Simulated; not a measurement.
## All-electron card of MgBr2

```xyz
3
Lattice="0.0000 3.4203 3.4203 3.4203 0.0000 3.4203 3.4203 3.4203 0.0000" Properties=species:S:1:pos:R:3 pbc="T T T"
Mg    0.0000    0.0000    0.0000
Br    1.7102    1.7102    1.7102
Br    5.1305    5.1305    5.1305
```

Atom numbers follow the list: Mg1, Br2, Br3.

The structure comes from a relaxation in the same program, started in the fluorite type, and has space group Fm-3m. Whether it is a known phase or the ground state wasn't checked.

Levels of theory: DFT, PBE, all-electron LAPW, scalar-relativistic; DFT, PBE, PAW with the program's default frozen-core files, scalar-relativistic.

For LAPW: a Γ-centred 9×9×9 k mesh, Fermi–Dirac smearing of 0.05 eV, basis error target 1 meV/atom, no spin polarisation. PAW takes a cutoff of 420 eV at this cell. The runs share mesh, smearing and spin set-up. Values come from LAPW unless marked.

```yaml
Volume_per_atom: 26.68 Å³
Pressure_at_this_cell: 0.01 GPa
```

Q: Bader charges (from the PAW run): what does the calculation give?

A: Mg1 +1.69, Br2 -0.85 e.

Q: Band gap: what does the calculation give?

A: 1.72 eV, indirect from X (0.5, 0, 0.5) to Γ.

Q: Predict this quantity. Smallest direct gap on the path.

A: 2.58 eV.

Q: Predict this quantity. Löwdin charges (with 0.18 e of the cell spilling out of the atomic basis, so their sizes and signs hang on that basis).

A: Mg1 1.44, Br2 -0.63 e.

Cost: of two timed runs behind this (inputs of 3 atoms), the shorter took 16 s of wall time and the longer 19 s, on one thread (processor not recorded). The program was a development build.
